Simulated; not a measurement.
# MgGeP2: the cell at several levels of theory

An exercise on one series of results from a longer session: the logs are not shown, and one member is left open.

The runs shown are made with an electronic-structure code. PAW datasets, plane waves, zero pressure. Simulation only: spin-unpolarised, and no claim that this is the phase found in nature.

### The system as given

This is the cell as the run starts from it, not yet at rest; its lengths are not the crystal's.

It is trigonal, R3m (No. 160); conventional cell a = 3.800 Å, c = 18.618 Å, 19.41 Å³ an atom. Around Mg lie 4 P at 2.33 Å; around Ge lie 4 P at 2.33 Å; around P lie 1 Ge at 2.33 Å and 3 Mg at 2.33 Å; around P lie 1 Mg at 2.33 Å and 3 Ge at 2.33 Å.

Coordinates:

```cif
data_structure
_symmetry_space_group_name_H-M 'R3m:H'
_symmetry_Int_Tables_number 160
_cell_length_a 3.8005
_cell_length_b 3.8005
_cell_length_c 18.6184
_cell_angle_alpha 90.000
_cell_angle_beta 90.000
_cell_angle_gamma 120.000
_cell_volume 232.89
loop_
_atom_site_label
_atom_site_type_symbol
_atom_site_symmetry_multiplicity
_atom_site_Wyckoff_symbol
_atom_site_fract_x
_atom_site_fract_y
_atom_site_fract_z
_atom_site_occupancy
Mg1 Mg 3 a 0.00000 0.00000 0.00000 1
Ge1 Ge 3 a 0.33333 0.66667 0.16667 1
P1 P 3 a 0.33333 0.66667 0.04167 1
P2 P 3 a 0.66667 0.33333 0.20833 1
```

Set-up of the first run:

input.yaml reads:

```yaml
crystal:
  lattice:
    - [1.9002324928, 1.0970997412, 6.2061333333]
    - [-1.9002324928, 1.0970997412, 6.2061333333]
    - [0.0, -2.1941994825, 6.2061333333]
  atoms:
    - { symbol: Mg, position: [1.0, 0.0, 0.0] }
    - { symbol: Ge, position: [0.5, 0.5, 0.5] }
    - { symbol: P, position: [0.375, 0.375, 0.375] }
    - { symbol: P, position: [0.875, 0.875, 0.875] }
kpoints:
  mp_grid: { grid: [8, 8, 8] }
hamiltonian:
  xc: pbe
scf:
  occupations: { method: fermi_dirac, width: 0.02 }
relax:
  f_tol: 0.005
  cell: {}
output:
  write_density: true
  write_potential: true
  elf: true
  volumetric_format: npy
```

On the command line:

```console
$ dft run input.yaml --threads 2 --pin off --max-ram 2211MiB --backend cpu --events-out ev --progress --plain --runs-dir out
```

Among the steps run: Relaxing with PBE; Relaxing with r2SCAN; Relaxation with PBEsol; Relaxation with LDA; Relaxing with HSE06.

One table of the session follows, with a row left open; its other results are not shown here.

| level | a (Å) | c (Å) | volume (Å³/atom) |
| --- | --- | --- | --- |
| PBE | ? | ? | ? |
| r2SCAN | 3.972 | 19.825 | 22.572 |
| PBEsol | 3.960 | 19.806 | 22.419 |
| LDA | 3.927 | 19.628 | 21.843 |
| HSE06 | 3.975 | 19.775 | 22.554 |

**Question.** Estimate the row for PBE.

The run gave: a (Å): 4.009; c (Å): 19.937; volume (Å³/atom): 23.122. In the column «a (Å)» it is the highest.

From the start to the first minimum the volume moved by +19.1 %. LDA gives the smallest cell and PBE the largest; they differ by 5.9 % in volume, a mean of 1.9 % in length. The meshes differ: PBE 8×8×8, r2SCAN 6×6×6, PBEsol 6×6×6, LDA 6×6×6, HSE06 4×4×4.

Limits of these values: Warnings in the runs' records: filled band counts differ across k points.

Wall time of the runs with 4 atoms in the input: LDA relaxation, 15 s; PBEsol relaxation, 15 s; r2SCAN relaxation, 44 s; PBE relaxation, 66 s; HSE06 relaxation, 2.8 min. They ran on 2 threads of Arm Neoverse V1. The times give a sense of scale, and aren't a controlled comparison. The hosts were shared with other jobs. The program was a development build.
